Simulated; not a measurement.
A series in volume per atom on SbAs

Results calculated with an electronic-structure code, not measured. Periodic Kohn-Sham DFT of a crystal at fixed atoms; pressure and stress are positive in compression; the energy is the free energy less that of spherical unpolarised free atoms; site moments are those in the method's own spheres, positive along +z.

Cell of the first row (space group F-43m, No. 216):
```
SbAs
1.0
      0.0000     3.2195     3.2195
      3.2195     0.0000     3.2195
      3.2195     3.2195     0.0000
As Sb
1 1
Direct
  0.00000 0.00000 0.00000
  0.25000 0.25000 0.25000
```

Settings of every row: method frozen-core PAW; functional PBE; relativity scalar; k mesh 9x9x9; filling fermi-dirac; smearing width 0.05 eV; wave cutoff 420 eV; paw set soft_2.

Atom start moment: 0 on all atoms.

Limits: no spin-orbit coupling on heavy atoms; the cell comes from a prototype or a list of computed structures and needn't be the stable phase.

| row | volume per atom (Å³) | pressure (GPa) |
| --- | --- | --- |
| 1 | 33.369 | 2.189 |
| 2 | 34.247 | 1.041 |
| 3 | 35.126 | ? |
| 4 | 36.004 | -0.889 |
| 5 | 36.882 | -1.694 |

Question: what pressure should row 3 give?

Worked fit of pressure. Take u = (V_r/V)^(2/3) − 1 with V_r = 35.126 Å³ an atom, which is twice the finite (Eulerian) strain; such expansions in the strain, on which the Birch-Murnaghan equation of state is built, carry the rest volume and the bulk modulus. The shown rows have u = 0.0348, 0.01704, -0.01632, -0.032. Least squares give pressure = 0.0182 + 57.757 × u + 132.79 × u² GPa; a straight line predicts inner rows, each left out in turn, worse (root mean square 0.086 against 3.9e-05 GPa). All shown rows lie on it to the printed digit. The pressure vanishes at u = -0.0003, or V = 35.14 Å³ an atom, and there the bulk modulus at fixed shape and fractions is B = −V dP/dV = (2/3)(1 + u) dP/du = 38.4 GPa. The withheld row has u = 0, so the fit gives 0.0182 + 57.757 × (0) + 132.79 × (0)² = 0.018 GPa.

The calculation gave 0.019 GPa. The fit lies 0.001 GPa (5.3 % of the value, 0.026 % of the column's range) below it, one unit of the last digit.

Cost: 5 timed runs behind this (inputs of 2 atoms) took 2.5 to 17 s of wall time each (median 3.1 s), on one thread of AMD EPYC 9R45 (Zen 5). Launch command: `dft run input.yaml --threads 1 --pin off --max-ram 2048MiB --backend cpu --events-out ev --progress --plain --runs-dir out`. The hosts were shared, and the program was a development build.
